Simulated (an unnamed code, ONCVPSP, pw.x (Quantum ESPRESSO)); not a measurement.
**pw.x on sc La: one setting changed**

Potential: optimised norm-conserving Vanderbilt (ONCV), ONCVPSP 4.0.1.1 (patched build), PBE; core [Kr] 4d10, reference 5s2 5p6 5d1 6s2; waves: 5s+6s: rc 2.55 bohr, ncon 4, nbas 7, qcut 4.2 1/bohr, 2 projectors; 5p: rc 2.00 bohr, ncon 3, nbas 8, qcut 4.2 1/bohr, 2 projectors, debl 3.2 Ha; 5d: rc 3.00 bohr, ncon 3, nbas 8, qcut 4.6 1/bohr, 2 projectors, debl 2.9 Ha; f scattering state at 0.31 Ha: rc 2.40 bohr, ncon 5, nbas 8, qcut 4.6 1/bohr, 2 projectors, debl 0.2 Ha; local part: polynomial inside 1.55 bohr (lpopt 5, dvloc0 6 Ha); core correction: polynomial model core, fcfact 0.35. In the f channel the program set the typed energies aside and used -0.160, 0.040 Ha.

The reference run (k-mesh 10³, cutoffs 120/480 Ry, Fermi–Dirac 0.01 Ry, mixing_beta 0.4, conv_thr 1e-9, no spin) gives -0.25 GPa at 37.009 Å³/atom, where all-electron LAPW gives -0.04 GPa. This run, with its own iteration cap, changes ecutrho/ecutwfc to 1.2, a wrong or extreme entry chosen on purpose.

```
&control
  calculation='scf', prefix='x', pseudo_dir='./', outdir='./tmp', tstress=.true., disk_io='none'
/
&system
  ibrav=0, nat=1, ntyp=1, ecutwfc=120, ecutrho=144, nbnd=13,
  occupations='smearing', smearing='fd', degauss=0.01
/
&electrons
  conv_thr=1e-09, mixing_beta=0.4, electron_maxstep=70
/
ATOMIC_SPECIES
La 1.0 La.UPF
CELL_PARAMETERS angstrom
  3.33249201 0.00000000 0.00000000
  0.00000000 3.33249201 0.00000000
  0.00000000 0.00000000 3.33249201
ATOMIC_POSITIONS crystal
La 0.0000 0.0000 0.0000
K_POINTS automatic
10 10 10 0 0 0
```

```bash
pw.x < La.scf.in > La.scf.out
```

Question: How does the run end?

Answer: It converges in 9 iterations; the free energy moves by -4.0 meV/atom and the pressure by +0.03 GPa. Below 4 the density is truncated and F is no longer variational, so a small shift in one case is no licence.

```
Message from routine set_cutoff:
     ecutrho < 4*ecutwfc, are you sure?
     Message from routine setup:
     using ibrav=0 with symmetry is DISCOURAGED, use correct ibrav instead
     lattice parameter (alat)  =       6.2975  a.u.
     unit-cell volume          =     249.7491 (a.u.)^3
     number of electrons       =        11.00
     number of Kohn-Sham states=           13
     kinetic-energy cutoff     =     120.0000  Ry
     charge density cutoff     =     144.0000  Ry
     scf convergence threshold =      1.0E-09
     Exchange-correlation= PBE
     number of k points=    56  Fermi-Dirac smearing, width (Ry)=  0.0100
     iteration #  1     ecut=   120.00 Ry     beta= 0.40
     c_bands:  2 eigenvalues not converged
     c_bands:  5 eigenvalues not converged
     c_bands:  1 eigenvalues not converged
     [... 7 repeated lines left out ...]
     total energy              =     -81.69329766 Ry
     estimated scf accuracy    <       0.00224477 Ry
     iteration #  2     ecut=   120.00 Ry     beta= 0.40
     total energy              =     -81.69322170 Ry
     estimated scf accuracy    <       0.00057109 Ry
     iteration #  3     ecut=   120.00 Ry     beta= 0.40
     [... 4 repeated lines left out ...]
     total energy              =     -81.69326821 Ry
     estimated scf accuracy    <       0.00003536 Ry
     [... 3 iterations left out ...]
     iteration #  7     ecut=   120.00 Ry     beta= 0.40
     [... 2 repeated lines left out ...]
     total energy              =     -81.69327830 Ry
     estimated scf accuracy    <          5.2E-09 Ry
     iteration #  8     ecut=   120.00 Ry     beta= 0.40
     total energy              =     -81.69327830 Ry
     estimated scf accuracy    <          1.5E-09 Ry
     iteration #  9     ecut=   120.00 Ry     beta= 0.40
     the Fermi energy is    10.9414 ev
!    total energy              =     -81.69327830 Ry
     estimated scf accuracy    <          5.4E-12 Ry
     smearing contrib. (-TS)   =      -0.00908521 Ry
     The total energy is F=E-TS. E is the sum of the following terms:
     one-electron contribution =      -7.32407325 Ry
     hartree contribution      =       8.42076729 Ry
     xc contribution           =     -28.26510351 Ry
     ewald contribution        =     -54.51578363 Ry
     convergence has been achieved in   9 iterations
          total   stress  (Ry/bohr**3)                   (kbar)     P=       -2.21
     Message from routine punch:
     Nothing written, as per user request (disk_io='none')
```

The run took about 59 s on one core of a shared host (Neoverse-N1, 64 threads, 124 GiB, load 51).

Quantum ESPRESSO was version 7.5.
